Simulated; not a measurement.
**How far is this Ga2AsP from the hull?**

These are results of DFT PBE, scalar-relativistic, plane waves, PAW, not measurements. Settings: cutoff 420 eV, Γ-centred meshes spaced at most about 0.3 Å⁻¹ (2π included), Gaussian smearing. No spin polarisation.

Energies over the elements count from the elements' standard structures at the same level, with no fitted energy shifts. The references include black phosphorus.

These are static total energies at zero pressure. The reference forms of As and P are held partly by dispersion forces, which this level lacks.

The competitors are the elements and 4 reference phases of this chemical system (from databases or known types: AsP, Ga2AsP, GaAs, GaP), relaxed at the same level; other known phases may be missing.

The candidate was reached from: P and As ordered on zinc blende sites.

```yaml
crystal:
  lattice:
    - [3.97599, 0.00000, 0.00000]
    - [0.00000, 3.97599, 0.00000]
    - [0.00000, 0.00000, 5.62547]
  atoms:
    - { symbol: Ga, position: [0.50000, 0.00000, 0.74095] }
    - { symbol: Ga, position: [0.00000, 0.50000, 0.25905] }
    - { symbol: P, position: [0.00000, 0.00000, 0.50000] }
    - { symbol: As, position: [0.50000, 0.50000, 0.00000] }
```

The lowest competing mixture at this composition:

```json
{"phase": "GaAs", "space group": "F-43m (No. 216)", "source": "COD", "share of atoms": "0.5000", "ΔE_f (eV/atom)": "-0.352"}
{"phase": "GaP", "space group": "F-43m (No. 216)", "source": "Materials Project", "share of atoms": "0.5000", "ΔE_f (eV/atom)": "-0.432"}
```

Question: What are the hull's energy here, the candidate's formation energy and its margin?

Answer: The hull lies at -0.392 eV/atom, the weighted sum of the last column. The candidate has -0.383 eV/atom, which is 9 meV/atom above it. The candidate matches no cell in the subsets of the Crystallography Open Database and the Materials Project at hand. That margin is within the range where metastable phases are often made. Checks: phonons real on a 2×2×1 q mesh, imaginary between its points (to 18i cm⁻¹, which can come from the interpolation).
